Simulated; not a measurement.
# Screening candidate structures of HfZr₄C₃

All numbers below come from DFT PBE, scalar-relativistic, plane waves, PAW. Each cell gets a short relaxation within its symmetry: 420 eV, a coarse mesh through Γ, smearing of 0.2 eV, at most 16 steps to 0.08 eV/Å and 0.8 GPa. No spin polarisation. Energies are free energies per atom, good to about 0.1 eV/atom between metallic cells, end volumes are rough, and groups of ends are read at 0.1 Å.

The candidates are structure types from databases with the species swapped, cells proposed by chemical analogy and random cells on Wyckoff sites, with guessed sizes.

```tsv
#	made from	sites	V start (Å³/atom)
1	random sites (P6/mmm)	Zr 4h; Hf 1b; C 3f	19.1
2	VCu3Se4 cell (P-43m)	Zr 4e; Hf 1b; C 3c	16.4
3	proposed by analogy (C2/m)	Zr 4i, 4i; Hf 2a; C 2b, 4i	15.7
4	proposed by analogy (I4/mcm)	Zr 16k; Hf 4b; C 4a, 8h	15.3
5	random sites (P6/mmm)	Zr 2e, 2d; Hf 1a; C 2c, 1b	19.3
6	random sites (Pm-3m)	Zr 1a, 3c; Hf 1b; C 3d	17.9
7	CsZn4P3 cell (P4/mmm)	Zr 4i; Hf 1b; C 2h, 1a	15.9
8	random sites (I-43m)	Zr 8c; Hf 2a; C 6b	18.2
9	proposed by analogy (R-3m)	Zr 6c, 6c; Hf 3a; C 6c, 3b	15.6
10	Ce4GeS3 cell (I4/mmm)	Zr 4c, 4e; Hf 2a; C 2b, 4d	15.2
11	VCu3S4 cell (P-43m)	Zr 4e; Hf 1a; C 3d	16.7
12	random sites (I4/mmm)	Zr 8j; Hf 2a; C 4d, 2b	15.6
13	proposed by analogy (R-3m)	Zr 6c, 6c; Hf 3a; C 6c, 3b	15.6
14	Fe4Te3Se cell (P4mm)	Zr 2c, 2c; Hf 1a; C 1a, 1b, 1b	15.2
15	random sites (I4/mmm)	Zr 8h; Hf 2a; C 4d, 2b	18.2
16	random sites (P6/mmm)	Zr 3f, 1a; Hf 1b; C 3g	17.9
17	random sites (Pm-3m)	Zr 3d, 1a; Hf 1b; C 3c	17.9
18	random sites (Im-3m)	Zr 8c; Hf 2a; C 6b	18.5
19	proposed by analogy (P-31m)	Zr 6k, 2d; Hf 2c; C 6k	16.3
20	proposed by analogy (I4/mcm)	Zr 16l; Hf 4c; C 8h, 4a	15.1
21	random sites (R-3m)	Zr 9e, 3b; Hf 3a; C 9d	18.8
```

Question: What does the screen give?

Answer: The lowest end has space group R-3m (No. 166) and 16.2 Å³/atom; only candidate 9 reaches it. The lowest start before relaxing, candidate 9, is that one. 2 other ends lie within 0.1 eV/atom of it, so the top isn't resolved yet.

```
 #  E start (eV/atom)  E end (eV/atom)  end group  V end (Å³/atom)       finished  same end as
 9               0.04             0.00       R-3m             16.2            yes            -
 3               0.08             0.04       C2/m             16.2            yes            -
13               0.09             0.06       R-3m             16.0            yes            -
20               0.71             0.57     I4/mcm             14.6            yes            -
19               0.86             0.58      P-31m             14.5            yes            -
 4               0.93             0.72     I4/mcm             14.7            yes            -
12               2.74             0.83     I4/mmm             20.0            yes            -
 7               1.53             0.97     P4/mmm             16.4            yes            -
10               1.20             1.03     I4/mmm             15.7            yes            -
 1               1.90             1.10     P6/mmm             20.5            yes            -
11               2.80             1.17      P-43m             16.4            yes            -
 2               2.43             1.17      P-43m             16.4            yes           11
21               1.48             1.23       R-3m             15.1            yes            -
17               1.38             1.23      Pm-3m             15.0            yes            -
14               5.25             1.25       P4mm             16.5  stopped early            -
 6               1.34             1.27      Pm-3m             16.1            yes            -
 8               2.46             1.40      Im-3m             14.8            yes            -
18               1.68             1.40      Im-3m             14.9            yes            8
15               2.00             1.51     I4/mmm             16.0            yes            -
 5               3.73             2.04     P6/mmm             20.3            yes            -
16               3.49             2.32     P6/mmm             17.6            yes            -
```

Energies count from the lowest end; groups are read at 0.1 Å. Cells stopped early, at the step cap or the time limit, are upper bounds. Ends are matched loosely, so a merged end can be a slightly distorted copy, and ends listed apart can be strained forms of one structure.

Spin–orbit coupling, which can matter for Hf, is left out. The runs shown took about 22 CPU minutes on Arm Neoverse V2, a shared host. Some structure types and database cells were kept out of the candidates from the start, so a known form may be missing.
